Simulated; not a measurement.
## Calculated with an electronic-structure code: ThSO, single run

The input file (plane waves):

```yaml
crystal:
  lattice:
    - [3.943409, 0.0, 0.0]
    - [0.0, 3.943409, 0.0]
    - [0.0, 0.0, 6.890169]
  atoms:
    - { symbol: Th, position: [0.25, 0.25, 0.18955] }
    - { symbol: Th, position: [0.75, 0.75, 0.81045] }
    - { symbol: S, position: [0.25, 0.25, 0.6367] }
    - { symbol: S, position: [0.75, 0.75, 0.3633] }
    - { symbol: O, position: [0.75, 0.25, 0.0] }
    - { symbol: O, position: [0.25, 0.75, 0.0] }
  symmetry: { detect: false }
kpoints:
  mp_grid: { grid: [5, 5, 3], shift: [0, 0, 0] }
magnetization:
  spin_polarized: false
scf:
  occupations: { method: fermi_dirac }
hamiltonian:
  pseudopotentials: { kind: paw }
  xc: r2scan
basis:
  ecutwfc: 500
output:
  forces: true
  stress: true
  eigenvalues: true
  write_density: true
  write_potential: true
  elf: true
  volumetric_format: npy
```

Run with:

```bash
dft run input.yaml --threads 1 --pin off --max-ram 2560MiB --backend cpu --events-out ev --progress --plain --runs-dir out
```

Origin of the cell: a known structure type with other elements, at an estimated volume, so it need not be a known compound.

The smearing width isn't typed, so it takes its default of 0.1 eV.

Output (shortened):

```
SCF iter   1: F=—  HF=-29452.574717 eV  Δρ=1.23e-2  dr2=2.25e-1  dr2_τ=2.05e-1
SCF iter   2: F=—  HF=-29452.721618 eV  Δρ=5.42e-3  dr2=2.04e-2  dr2_τ=5.98e-3
SCF iter   3: F=—  HF=-29452.722145 eV  Δρ=2.20e-3  dr2=3.07e-3  dr2_τ=3.51e-4
SCF iter   4: F=—  HF=-29452.722962 eV  Δρ=6.32e-4  dr2=2.15e-4  dr2_τ=3.48e-5
SCF iter   5: F=—  HF=-29452.723059 eV  Δρ=1.21e-4  dr2=1.15e-5  dr2_τ=7.85e-7
SCF iter   6: F=—  HF=-29452.723061 eV  Δρ=2.32e-5  dr2=6.17e-7  dr2_τ=5.45e-8
SCF iter   7: F=-29452.723061 eV  HF=-29452.723061 eV  Δρ=3.85e-6  dr2=1.72e-8  dr2_τ=1.10e-9
SCF 1 converged in 7 iterations: F = -29452.723061 eV  dr2 = 1.72e-8
SCF converged after 7 iterations
Free energy (F): -29452.723061 eV
Harris-Foulkes:  -29452.723061 eV  (|F-HF|=7.48e-9)
Internal energy: -29452.723026 eV  (E = F + TS)
E sigma→0 (E₀):  -29452.723043 eV
Entropy (-TS):   -0.000035 eV (-0.006 meV/atom)
Fermi energy:    12.976903 eV
--- Per-component energies (eV) ---
  E_band       = 16.887856
  E_kinetic    = 1026.652501
  E_local      = -1851.093309  (includes V_loc(G=0)·N_el)
  E_nonlocal   = 462.411733
  E_hartree    = 652.400811
  E_xc         = -1082.772832
  E_vxc        = -798.771271  (∫ρ·V_xc dr)
  E_paw        = -25688.419880  (= ΣΔE_a)
  E_vpaw       = -168.597370  (= ΣTr[D̂ρ^β])
  E_aug_tail   = 0.002094  (compensation charges beyond the density's cutoff)
  E_vtau       = 41.480704  (kinetic-family band-sum trace: ∫τ·v_τ [+ j·A + Jᵃ·Aᵃ] dr)
  E_ewald      = -2971.916325
  E_core_change = 0.012183  (= ΣΔE_core)
  E_smearing   = -0.000035  (= −TS)
  Σ components = -29452.723061   (vs F -29452.723061, Δ=0.00e0)
--- Forces (eV/Å), atoms counted from 1 ---
  atom   1  Th     0.000000    -0.000000     1.728589
  atom   2  Th     0.000000     0.000000    -1.728589
  atom   3  S      0.000000     0.000000     0.338519
  atom   4  S     -0.000000    -0.000000    -0.338518
  atom   5  O      0.000000     0.000000    -0.000000
  atom   6  O      0.000000    -0.000000     0.000000
  max |Σ_I F_I| component: 2.84e-7 eV/Å
--- Stress (GPa, compression-positive) ---
        3.073599      -0.000000       0.000000
       -0.000000       3.073599      -0.000000
        0.000000      -0.000000       1.109376
  P = ⅓ Tr σ = 2.4189 GPa (24.189 kbar)
```

Caveats: no spin-orbit coupling, though heavy elements are present.

It ran for 34 s on 1 thread of Arm Neoverse V2, on a shared host, peak memory 0.55 GiB, from the program's own first density.
